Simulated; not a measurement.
Predict the output of the script below (the Python package of the program (0.2.0)).

Script `insb3_prototypes.py`:
```python
# -*- coding: utf-8 -*-
import warnings

import dft as az
import numpy as np
import spglib


def fe3al(a_site, b_site, a):
    return (
        az.Lattice.fcc(a)
        .space_group(225)
        .atom(a_site, (0, 0, 0))
        .atom(b_site, (0.5, 0.5, 0.5))
        .atom(b_site, (0.25, 0.25, 0.25))
        .primitive()
    )


def reo3(a_site, b_site, a):
    return (
        az.Lattice.cubic(a)
        .space_group(221)
        .atom(a_site, (0, 0, 0))
        .atom(b_site, (0.5, 0, 0))
    )


def cu3au(first, second, a):
    return (
        az.Lattice.cubic(a)
        .space_group(221)
        .atom(first, (0, 0, 0))
        .atom(second, (0, 0.5, 0.5))
    )


def run_phase(name, crystal, relax=True):
    calc = (
        crystal.calculation()
        .basis(470)
        .kpoints(spacing=0.44)
        .occupations('cold', width=0.02)
        .stress()
        .band_table()
    )
    if relax:
        calc = calc.relax(force_tolerance=0.03, cell=True)
    return calc.run()

def bulk_modulus(name, outcome, step=0.015):
    # B = -V dP/dV from the pressures of two uniformly scaled cells, atoms held at their fractions
    pressure = []
    for factor in (1 - step, 1.0, 1 + step):
        cell = az.Crystal(lattice=az.Lattice.of(outcome.lattice.cell_ang * factor ** (1 / 3)))
        for site in outcome.report['lattice']['sites']:
            cell = cell.atom(site['symbol'], site['position_frac'])
        pressure.append(np.trace(run_phase(name, cell, relax=False).report['stress_gpa']) / 3)
    slope, bend = (pressure[0] - pressure[2]) / (2 * step), abs(pressure[0] + pressure[2] - 2 * pressure[1])
    # a jump of mesh or basis between the cells shows as a kink: no modulus then
    return float(slope) if bend < 12 * step**2 * abs(slope) + 0.15 and abs(pressure[1]) < 1.5 else float('nan')

def relaxed_twice(name, crystal):
    # the second pass draws mesh and plane waves anew for the relaxed cell
    first = run_phase(name, crystal)
    again = az.Crystal(lattice=az.Lattice.of(first.lattice.cell_ang))
    for site in first.report['lattice']['sites']:
        again = again.atom(site['symbol'], site['position_frac'])
    return run_phase(name, again)


def pressure_gpa(outcome):
    return float(np.trace(outcome.report['stress_gpa']) / 3)


def space_group(outcome):
    sites = outcome.report['lattice']['sites']
    kinds = sorted({site['symbol'] for site in sites})
    cell = (outcome.lattice.cell_ang, [site['position_frac'] for site in sites], [kinds.index(site['symbol']) for site in sites])
    return spglib.get_spacegroup(cell, symprec=0.01)


def volume_per_atom(outcome):
    return abs(np.linalg.det(outcome.lattice.cell_ang)) / len(outcome.lattice.sites)

warnings.simplefilter('ignore', az.DeckWarning)

phases = {}
phases['Fe3Al'] = fe3al('In', 'Sb', 7.63)
phases['ReO3'] = reo3('In', 'Sb', 5.25)
phases['Cu3Au'] = cu3au('In', 'Sb', 4.81)

done = {}
for name, crystal in phases.items():
    done[name] = relaxed_twice(name, crystal)
    print(f'{name}: {done[name].report["energy_sigma0_ev"]:.4f} eV, {len(done[name].lattice.sites)} atoms')

energy = {name: o.report['energy_sigma0_ev'] / len(o.lattice.sites) for name, o in done.items()}
lowest = min(energy.values())
rows = [(name, len(o.lattice.sites), 1000 * (energy[name] - lowest), pressure_gpa(o), space_group(o), volume_per_atom(o), bulk_modulus(name, o)) for name, o in done.items()]
rows.sort(key=lambda row: row[2])
print('| phase | atoms | dE (meV/atom) | P (GPa) | space group | V (A^3/atom) | B (GPa) |')
print('| --- | --- | --- | --- | --- | --- | --- |')
for row in rows:
    print(f'| {row[0]} | {row[1]:d} | {row[2]:.1f} | {row[3]:.2f} | {row[4]} | {row[5]:.3f} | {row[6]:.0f} |')
print('lowest in energy:', rows[0][0])
```

```console
$ python insb3_prototypes.py
Fe3Al: -25050.3974 eV, 4 atoms
ReO3: -25047.2607 eV, 4 atoms
Cu3Au: -25050.7274 eV, 4 atoms
| phase | atoms | dE (meV/atom) | P (GPa) | space group | V (A^3/atom) | B (GPa) |
| --- | --- | --- | --- | --- | --- | --- |
| Cu3Au | 4 | 0.0 | -0.01 | Pm-3m (221) | 27.452 | 53 |
| Fe3Al | 4 | 82.5 | -0.01 | Fm-3m (225) | 26.582 | 54 |
| ReO3 | 4 | 866.7 | -0.01 | Pm-3m (221) | 47.881 | 25 |
lowest in energy: Cu3Au
```

Caveats:
- Absolute energies stand on the zero of these potentials, so only differences at equal settings mean something.
- For the metals among these phases the mesh is modest: differences between phases can be off by up to 40 meV an atom.
- Pressure is positive in compression.
- No functional is typed, so the default, PBE, holds.
- The cells are built on prototypes, so most aren't the phase found in nature. Rows bear the name of their start, and a relaxation keeps or raises the symmetry. Differences under about 40 meV an atom lie within the error of mesh and functional.
- The whole script took 33 s on 1 thread of Intel(R) Xeon(R) 6975P-C (Granite Rapids), on a shared host, peak memory 0.58 GiB.

(A comment or docstring line of the script was reworded after the run, the code is as it ran; lines on the test bed's own set-up are left out of the output.)
